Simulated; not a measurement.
Method: DFT PBE, scalar-relativistic, plane waves, PAW. All cells share a 420 eV cutoff and Γ-centred k meshes spaced at most about 0.3 Å⁻¹ (about 0.25 or finer for metals, 2π included). No spin polarisation.

Each guess is relaxed in cell and atoms at zero pressure, on a coarse mesh first where it starts far from rest and then on a converged one. The steps can't lower the symmetry of the start, but it can rise. Energies are static (0 K, no zero-point motion).

Two unrelaxed guesses for Al₂Cl:

A.

```
CELL_PARAMETERS angstrom
5.05536 0.00000 0.00000
0.00000 5.05536 0.00000
0.00000 0.00000 5.05536
ATOMIC_POSITIONS crystal
Al 0.25000 0.25000 0.75000
Al 0.75000 0.25000 0.25000
Al 0.25000 0.75000 0.25000
Al 0.75000 0.75000 0.75000
Cl 0.00000 0.00000 0.00000
Cl 0.50000 0.50000 0.50000
```

B.

```
CELL_PARAMETERS angstrom
5.24147 0.00000 0.00000
0.00000 5.24147 0.00000
0.00000 0.00000 5.24147
ATOMIC_POSITIONS crystal
Al 0.25000 0.25000 0.25000
Al 0.75000 0.75000 0.25000
Al 0.75000 0.25000 0.75000
Al 0.25000 0.75000 0.75000
Cl 0.00000 0.00000 0.00000
Cl 0.50000 0.50000 0.50000
```

**Question.** Do they relax into the same structure? If not, which is lower?

**Answer.** Yes. Both fall into one structure. A: Pn-3m at 21.5 Å³/atom → Pn-3m (cuprite type) at 38.0 Å³/atom; B: Pn-3m at 24.0 Å³/atom → Pn-3m (cuprite type) at 38.0 Å³/atom. Conventional cell: a = 6.112 Å. Al is surrounded by 2 Cl at 2.65 Å; Cl is surrounded by 4 Al at 2.65 Å.

```
Al Cl
1.0
     6.11155    0.00000    0.00000
     0.00000    6.11155    0.00000
     0.00000    0.00000    6.11155
Al Cl
4 2
Cartesian
  1.5279 1.5279 1.5279
  4.5837 4.5837 1.5279
  4.5837 1.5279 4.5837
  1.5279 4.5837 4.5837
  0.0000 0.0000 0.0000
  3.0558 3.0558 3.0558
```

Ends held by symmetry can be saddle points. This end isn't the lowest form computed: that has space group P4/nmm (No. 129) and lies 0.90 eV/atom below it. Even the lowest of the cells shown lies +0.61 eV/atom against the elements. Some types were kept out of the candidates beforehand, so the set may lack a known form.
